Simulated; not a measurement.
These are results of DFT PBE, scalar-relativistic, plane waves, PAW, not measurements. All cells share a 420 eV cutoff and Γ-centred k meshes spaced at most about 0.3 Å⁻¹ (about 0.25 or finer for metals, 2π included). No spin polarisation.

Each guess is relaxed in cell and atoms at zero pressure, on a coarse mesh first where it starts far from rest and then on a converged one. The steps can't lower the symmetry of the start, but it can rise. Energies are static (0 K, no zero-point motion).

Two unrelaxed guesses for Sn₂TeO₃:

A.

```cif
data_structure
_symmetry_space_group_name_H-M 'P4/mmm'
_symmetry_Int_Tables_number 123
_cell_length_a 3.5535
_cell_length_b 3.5535
_cell_length_c 11.2522
_cell_angle_alpha 90.000
_cell_angle_beta 90.000
_cell_angle_gamma 90.000
_cell_volume 142.09
loop_
_atom_site_label
_atom_site_type_symbol
_atom_site_symmetry_multiplicity
_atom_site_Wyckoff_symbol
_atom_site_fract_x
_atom_site_fract_y
_atom_site_fract_z
_atom_site_occupancy
Sn1 Sn 2 g 0.00000 0.00000 0.33344 1
Te1 Te 1 a 0.00000 0.00000 0.00000 1
O1 O 2 h 0.50000 0.50000 0.17872 1
O2 O 1 d 0.50000 0.50000 0.50000 1
```

B.

```cif
data_structure
_symmetry_space_group_name_H-M 'P6/mmm'
_symmetry_Int_Tables_number 191
_cell_length_a 5.9000
_cell_length_b 5.9000
_cell_length_c 3.4198
_cell_angle_alpha 90.000
_cell_angle_beta 90.000
_cell_angle_gamma 120.000
_cell_volume 103.09
loop_
_atom_site_label
_atom_site_type_symbol
_atom_site_symmetry_multiplicity
_atom_site_Wyckoff_symbol
_atom_site_fract_x
_atom_site_fract_y
_atom_site_fract_z
_atom_site_occupancy
Sn1 Sn 2 c 0.33333 0.66667 0.00000 1
Te1 Te 1 a 0.00000 0.00000 0.00000 1
O1 O 3 g 0.50000 0.00000 0.50000 1
```

**Question.** Do they relax into the same structure? If not, which is lower?

**Answer.** No. B ends lower, by 233 meV/atom. A: P4/mmm at 23.7 Å³/atom → P4/mmm at 19.7 Å³/atom; B: P6/mmm at 17.2 Å³/atom → P6/mmm at 15.5 Å³/atom. Counting O or Te atoms around Sn (for each partner element, those within 1.25 times its shortest distance or 1.15 times the sum of covalent radii, where it is the nearest in units of that sum or under 1.3; a plus sign parts groups by distance over the sum of covalent radii), the end of A has Sn 4+4 and the end of B has Sn 9. The end of A holds Te–Te nets (shortest 3.00 Å); in the end of B the shortest Te–Te distance is 3.10 Å, near bonding range too. End of A. Conventional cell: a = 3.003 Å, c = 13.071 Å. Sn has 4 O at 2.32 Å and 4 O at 2.73 Å; Te has 4 Te at 3.00 Å; O on a site of symmetry 4mm is surrounded by 4 Sn at 2.32 Å, 1 O at 2.66 Å and 4 O at 3.00 Å; 1 more site not described. End of B. Conventional cell: a = 5.888 Å, c = 3.105 Å. Around Sn lie 6 O at 2.30 Å, 2 Sn at 3.10 Å, 3 Te at 3.40 Å and 3 Sn at 3.40 Å; around Te lie 2 Te at 3.10 Å, 12 O at 3.33 Å and 6 Sn at 3.40 Å; O has 4 Sn at 2.30 Å, 6 O at 2.94–3.10 Å and 4 Te at 3.33 Å.

Ends held by symmetry can be saddle points. Neither end is the lowest form computed: that has space group P3m1 (No. 156) and lies 0.32 eV/atom below the better end. No dispersion correction is applied, so the spacing and binding between layers, chains or molecules are poorly described (P4/mmm), and this can change margins and order among such cells. Spin–orbit coupling, which can matter for Te, is left out. Some candidate types were left out of the draw beforehand, so a known form may be missing.
